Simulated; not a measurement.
Computed with an electronic-structure code, DFT PBE, scalar-relativistic, plane waves, PAW. All cells share a 420 eV cutoff and Γ-centred k meshes spaced about 0.3 Å⁻¹ or finer (0.25 for metals, 2π included). No spin polarisation in the final relaxations.

These are static total energies at zero pressure. All come from trial cells, and lower structures may exist.

Question: Order these relaxed structures of Si2Mo5 by energy, lowest first, with the energy over the lowest of them.
A.

```
Si Mo
1.0
     2.49847   -4.20217    0.00000
     2.49847    4.20217    0.00000
     0.00000    0.00000    4.95675
Si Mo
2 5
Cartesian
  1.2492 2.1011 0.0000
  1.2492 -2.1011 0.0000
  0.0000 0.0000 3.6841
  0.0000 0.0000 1.2726
  2.4985 0.0000 0.0000
  2.4985 1.4437 2.4784
  2.4985 -1.4437 2.4784
```

B.

```
Si Mo
1.0
     4.45623    0.00000    0.00000
     0.00000    4.45623    0.00000
     0.00000    0.00000    5.57752
Si Mo
2 5
Direct
  0.50000 0.50000 0.50000
  0.00000 0.00000 0.00000
  0.00000 0.50000 0.27668
  0.50000 0.00000 0.27668
  0.00000 0.50000 0.72332
  0.50000 0.00000 0.72332
  0.50000 0.50000 0.00000
```

C.

```
Si Mo
1.0
    -4.72735    4.72735    2.42533
     4.72735   -4.72735    2.42533
     4.72735    4.72735   -2.42533
Si Mo
4 10
Direct
  0.16819 0.66819 0.83639
  0.33181 0.16819 0.50000
  0.83181 0.33181 0.16361
  0.66819 0.83181 0.50000
  0.75000 0.25000 0.50000
  0.25000 0.75000 0.50000
  0.21557 0.92638 0.14196
  0.42638 0.71557 0.14196
  0.07362 0.21557 0.28919
  0.28443 0.42638 0.71081
  0.57362 0.28443 0.85804
  0.78443 0.07362 0.85804
  0.92638 0.78443 0.71081
  0.71557 0.57362 0.28919
```

Answer: A (0 meV/atom), C (63 meV/atom), B (234 meV/atom). Forms: A Cmmm; C I4/mcm; B P4/mmm. Counting Mo atoms around Si (those within 1.25 times the shortest such distance or 1.15 times the sum of covalent radii, 1.27 where that leaves under three; a plus sign parts nearer from farther groups; a slash parts the counts of unlike sites): A has Si 2+8; C has Si 6+4; B has Si 8+2/8+4. A holds Si–Si chains (shortest 2.50 Å) (bonds between like non-metal atoms; other contacts aren't counted).

With atoms moved at random, Cmmm came back. Without a clear test, and held by symmetry: I4/mcm and P4/mmm. Some structure types and database cells were kept out of the candidates from the start, so a known form may be missing.

Run times: 6 of the runs behind this (PBE cell relaxation; inputs of 7 to 14 atoms) needed 14 s to 9.1 min of wall time each (median 96 s), on one thread of Arm Neoverse V2. Launch command: `dft run input.yaml --threads 1 --pin off --max-ram 2560MiB --backend cpu --events-out ev --progress --plain --runs-dir out`. The hosts were shared, so the times are rough. The program was a development build.
